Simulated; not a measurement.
# Polymorphs of ZrMo2C3

These are results of DFT PBE, scalar-relativistic, plane waves, PAW, not measurements. Settings: cutoff 420 eV, Γ-centred meshes spaced at most about 0.3 Å⁻¹, and about 0.25 Å⁻¹ or finer for metals (2π included), Gaussian smearing. No spin polarisation.

Formation energies are uncorrected and refer to the elements' standard structures at the same level.

Temperature and zero-point effects are left out. Only the structures computed here compete, so a lower one can exist. For metals, differences of a few meV/atom aren't resolved. The reference form of C is held partly by dispersion forces, which this level lacks.

Invented guesses were relaxed alike, and ends that match in structure were merged. ΔE counts from the first row. Coordination counts C atoms around Mo and Zr (those within 1.25 times the shortest such distance or 1.15 times the sum of covalent radii, 1.27 where that leaves under three). The ends were matched against large subsets of the Crystallography Open Database and the Materials Project, so a missing match doesn't prove that a structure is unreported.

```tsv
#	reached from	type and space group	atoms	Å³/atom	coordination	ΔE (meV/atom)	gap on mesh (eV)	in databases
1	a cell proposed by chemical analogy	R3m (No. 160)	6	11.2	Zr 6, Mo 6	0	0.00	no match
2	a cell proposed by chemical analogy	P-3m1 (No. 164)	6	11.2	Zr 6, Mo 6	90	0.00	no match
3	Li2HfO3 type (C2/m)	C2/m (No. 12)	6	11.3	Zr 6, Mo 6	97	0.00	no match
4	a cell proposed by chemical analogy	I4/mmm (No. 139)	6	11.2	Zr 6, Mo 6	140	0.00	no match
```

The lowest: Space group R3m (No. 160), trigonal, a = 3.090 Å, c = 24.347 Å. Zr has 6 C at 2.28–2.30 Å, 6 Zr at 3.09 Å and 6 Mo at 3.18–3.23 Å; around Mo on its first site lie 6 C at 2.18–2.24 Å, 1 Mo at 2.79 Å, 6 Mo at 3.09 Å and 3 Zr at 3.23 Å; Mo on its second site has 3 C at 2.16 Å, 3 C at 2.29 Å, 1 Mo at 2.79 Å, 6 Mo at 3.09 Å and 3 Zr at 3.18 Å; around C on its first site lie 3 Mo at 2.18 Å, 3 Zr at 2.30 Å and 1 C at 2.60 Å; C on its second site is surrounded by 3 Mo at 2.16 Å and 3 Zr at 2.28 Å; 1 more site not described. Its energy over the elements is −0.28 eV/atom. Whether it is stable depends on the other phases of the system, which aren't compared here. An observed structure of this formula, if there is one, may be missing.

```cif
data_structure
_symmetry_space_group_name_H-M 'R3m:H'
_symmetry_Int_Tables_number 160
_cell_length_a 3.0898
_cell_length_b 3.0898
_cell_length_c 24.3466
_cell_angle_alpha 90.000
_cell_angle_beta 90.000
_cell_angle_gamma 120.000
_cell_volume 201.30
loop_
_atom_site_label
_atom_site_type_symbol
_atom_site_symmetry_multiplicity
_atom_site_Wyckoff_symbol
_atom_site_fract_x
_atom_site_fract_y
_atom_site_fract_z
_atom_site_occupancy
Zr1 Zr 3 a 0.66667 0.33333 0.33270 1
Mo1 Mo 3 a 0.33333 0.66667 0.11005 1
Mo2 Mo 3 a 0.33333 0.66667 0.22467 1
C1 C 3 a 0.66667 0.33333 0.05892 1
C2 C 3 a 0.00000 0.00000 0.27443 1
C3 C 3 a 0.66667 0.33333 0.16589 1
```

The second: Space group P-3m1 (No. 164), trigonal, a = 3.149 Å, c = 7.790 Å. Around Zr lie 6 C at 2.30 Å, 6 Zr at 3.15 Å and 6 Mo at 3.19 Å; around Mo lie 6 C at 2.19–2.22 Å, 9 Mo at 3.12–3.15 Å and 3 Zr at 3.19 Å; around C on a site of symmetry 3m lie 3 Mo at 2.19 Å and 3 Zr at 2.30 Å; C on a site of symmetry -3m is surrounded by 6 Mo at 2.22 Å. Counting C atoms around Mo and Zr, the first and the second both have Zr 6, Mo 6. Cells relaxed within their symmetry can be saddle points. Some candidate types were left out of the draw beforehand, so a known form may be missing.
